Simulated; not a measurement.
**A free-standing layer: CdS (FeSe-type layer)**

A guessed layer is relaxed in its plane on PAW files, symmetry kept. The start:

```yaml
crystal:
  lattice:
    - [3.93420, 0.00000, 0.00000]
    - [0.00000, 3.93420, 0.00000]
    - [0.00000, 0.00000, 22.00000]
  atoms:
    - { symbol: Cd, position: [0.00000, 0.00000, 0.50000] }
    - { symbol: Cd, position: [0.50000, 0.50000, 0.50000] }
    - { symbol: S, position: [0.00000, 0.50000, 0.56791] }
    - { symbol: S, position: [0.50000, 0.00000, 0.43209] }
```

All numbers are r²SCAN results (scalar-relativistic) from the program, with a Γ-centred 9×9×1 k mesh, Fermi–Dirac smearing of 0.05 eV, no spin polarisation. Methods: LAPW: all electrons, basis error target 1 meV/atom; PAW: frozen-core files, cutoff 500 eV.

The relaxation takes a 10×10×1 mesh and no images along the normal. Single points take 16 Å of vacuum and a dipole correction. Whether the layer is stable against distortions or other structures wasn't tested.

The PAW files were made under PBE.

Problem. What geometry does it relax to?

Solution. a = 4.504 Å, 2.625 Å between the outer atoms, shortest distance 2.607 Å. The cell:
```xyz
4
Lattice="4.5042 0.0000 0.0000 0.0000 4.5042 0.0000 0.0000 0.0000 18.6251" Properties=species:S:1:pos:R:3 pbc="T T T"
Cd    0.0000    0.0000    9.3125
Cd    2.2521    2.2521    9.3125
S     0.0000    2.2521   10.6251
S     2.2521    0.0000    8.0000
```

Problem. What are its gap and its levels against the vacuum?

Solution. LAPW: gap 2.69 eV, valence top 6.73 eV below the vacuum level. PAW: gap 2.68 eV, valence top 6.73 eV below the vacuum level.

Problem. How does its energy compare with the elements (Cd hcp, S S6 rings)?

Solution. It lies at -0.546 eV/atom by LAPW and -0.545 eV/atom by PAW. The functional lacks long-range dispersion, which matters for the layered or molecular reference states. S6 rings stand in for α-S8.

Problem. Both vectors of the plane are scaled by 0.97, heights and fractions held. What does LAPW give?

Solution. The energy rises by 24.8 meV/atom, the mean stress in the plane is 2.8 N/m (positive in compression), and the sheet is: gap 2.83 eV, valence top 6.72 eV below the vacuum level. Read as harmonic, ΔE/(A·ε²) = C11 + C12 ≈ 87 N/m with the atoms clamped, a rough figure, since a strain of this size isn't harmonic.

Problem. A field of 0.2 V/Å is applied along the normal, atoms held. What follows?

Solution. LAPW finds an induced dipole of 0.0886 e·Å a cell (PAW 0.0886), that is 3.95 Å for 4πα over the area, against 2.63 Å between the outer atoms; the gap is 2.69 eV (PAW 2.68 eV).

Cost: 7 timed runs behind this (inputs of 4 atoms) needed 50 s to 3.8 min of wall time each (median 2 min), on 2 threads of Arm Neoverse V1. Launch command: `dft run input.yaml --threads 2 --pin off --max-ram 5120MiB --backend cpu --events-out ev --progress --plain --runs-dir out`. The hosts were shared, so the times are rough. The program was a development build.
